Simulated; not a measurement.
A free-standing 2H monolayer of CrO2 was relaxed with 5 functionals, cell and atoms free, the symmetry of the start kept (meshes: PBE 12×12×1, r2SCAN 12×12×1, PBEsol 12×12×1, LDA 12×12×1, HSE06 9×9×1). (Calculated; spin-unpolarised; the phase may be known or hypothetical.)

The PBEsol result:
```cif
data_structure
_symmetry_space_group_name_H-M 'P 1'
_symmetry_Int_Tables_number 1
_cell_length_a 2.5874
_cell_length_b 2.5874
_cell_length_c 28.8148
_cell_angle_alpha 90.000
_cell_angle_beta 90.000
_cell_angle_gamma 120.000
_cell_volume 167.06
loop_
_atom_site_label
_atom_site_type_symbol
_atom_site_fract_x
_atom_site_fract_y
_atom_site_fract_z
_atom_site_occupancy
Cr1 Cr 0.33333 0.66667 0.31234 1
O1 O 0.66667 0.33333 0.35221 1
O2 O 0.66667 0.33333 0.27247 1
```
The sheet repeats along a and b alone.

The sheet's in-plane cell has a = 2.587 Å, b = 2.587 Å (γ = 120.0°), and its outermost atoms lie 2.30 Å apart along the normal. Cr has 6 O at 1.88 Å and 6 Cr at 2.59 Å; O has 3 Cr at 1.88 Å.

Q: What lattice does r2SCAN give?

A: a = 2.599 Å; the area differs by +0.9 % from PBEsol's. Cr has 6 O at 1.89 Å and 6 Cr at 2.60 Å; O has 3 Cr at 1.89 Å.

Q: What lattice does PBE give?

A: a = 2.620 Å; the area differs by +2.5 % from PBEsol's. Cr has 6 O at 1.90 Å and 6 Cr at 2.62 Å; O has 3 Cr at 1.90 Å.

Q: Held at the r2SCAN cell, what mean stress do LDA and PBE find, and does its sign point to their own minimum?

A: Yes. LDA -4.84 N/m, and its relaxed area is -2.6 % from r2SCAN's; PBE +3.23 N/m, and its relaxed area is +1.6 % from r2SCAN's. Compression counts positive, so a positive stress asks for a larger cell.

Time and hardware: 7 timed runs behind this (inputs of 3 atoms) took 3.8 s to 3.1 min of wall time each (median 38 s), on 2 threads of AMD EPYC 7R13 (Zen 3), plus one NVIDIA H100 GPU for 5 of the runs. Of these: LDA single point, 3.8 s on 2 threads; HSE06 relaxation, 3.1 min on one NVIDIA H100 GPU, with 2 threads. This isn't a like-for-like benchmark. The hosts were shared, so the times are rough. The program was a development build.
